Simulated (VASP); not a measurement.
Input of a VASP 6.6.1 run:

The input INCAR:

```
  PREC = Accurate
  ENCUT = 600
  EDIFF = 1E-6
  ISMEAR = -1
  SIGMA = 0.05
  LREAL = F
  LASPH = T
  NELM = 100
  ALGO = Normal
  ISIF = 3
  LWAVE = F
  LCHARG = F
  GGA = RE
  LUSE_VDW = T
  AGGAC = 0.0
  IBRION = 2
  NSW = 60
  EDIFFG = -0.01
```

File KPOINTS:

```
Automatic mesh
0
Gamma
  8 8 5
```

File POSCAR:

```
HgS
1.0
    3.6461656500      0.0000000000      0.0000000000
   -1.8230828300      3.1576720800      0.0000000000
    0.0000000000      0.0000000000      5.8649832200
Hg S
1 1
Direct
    0.3333333300      0.6666666700      0.0000000000
    0.6666666700      0.3333333300      0.5000000000
```

Potentials or basis: VASP PAW PBE potentials, release 64 (Hg, S).

Launch:

```sh
$ cat potpaw_PBE.64/Hg/POTCAR potpaw_PBE.64/S/POTCAR > POTCAR
$ mpirun -np 1 vasp_std > vasp.out
```

Predict the space group after relaxing (to 0.05 Å).

P-6m2 (No. 187).

Estimate the relaxed volume.

24.13 Å³/atom.

Predict the relaxed cell.

a = 3.933 Å, b = 3.933 Å, c = 3.602 Å, α = 90.00°, β = 90.00°, γ = 120.00°.

Step by step:
| step | energy change (eV) | largest force (eV/Å) | pressure (GPa) | volume (Å³) |
| --- | --- | --- | --- | --- |
| 1 | 0.0000 | 0.0000 | -4.40 | 67.53 |
| 2 | -0.2413 | 0.0000 | -4.29 | 58.87 |
| 3 | -0.1051 | 0.0000 | 16.28 | 37.38 |
| 4 | -0.4117 | 0.0000 | -2.86 | 51.76 |
| 5 | -0.4487 | 0.0000 | 2.63 | 44.12 |
| 6 | -0.4654 | 0.0000 | -0.36 | 47.21 |
| 7 | -0.4664 | 0.0000 | 0.08 | 46.66 |
| 8 | -0.4974 | 0.0000 | 0.39 | 46.27 |
| 9 | -0.6853 | 0.0000 | 1.74 | 44.90 |
| 10 | -1.1020 | 0.0000 | 8.86 | 41.26 |
| 11 | 3.7264 | 0.0000 | 108.84 | 29.97 |
| 12 | -1.1063 | 0.0000 | 10.05 | 40.84 |
| 13 | -1.0981 | 0.0000 | 11.50 | 40.38 |
| 14 | -1.0999 | 0.0000 | 11.52 | 40.38 |
| 15 | -1.1045 | 0.0000 | 11.65 | 40.37 |
| 16 | -1.1106 | 0.0000 | 11.94 | 40.35 |
| 17 | -1.1121 | 0.0000 | 12.59 | 40.30 |
| 18 | -1.1229 | 0.0000 | 12.25 | 40.43 |
| 19 | -1.1538 | 0.0000 | 11.24 | 40.85 |
| 20 | -1.2084 | 0.0000 | 9.38 | 41.70 |
| 21 | -1.2921 | 0.0000 | 6.16 | 43.42 |
| 22 | -1.3727 | 0.0000 | 1.33 | 46.97 |
| 23 | -1.3779 | 0.0000 | 0.13 | 48.10 |
| 24 | -1.3779 | 0.0000 | -0.01 | 48.26 |

Caveat: the volume moved by over 15 % at a fixed basis, so the end points are rough; the PAW data sets were made with another functional, which shifts forces and pressure a little. Spin-orbit coupling is left out, which matters for the levels of Hg.

Cost: the vdW-DF cell relaxation behind this (2 atoms in its input) took 36 min of wall time on one MPI rank of Intel Xeon Platinum 8259CL (Skylake/Cascade Lake). The host was shared with other jobs.
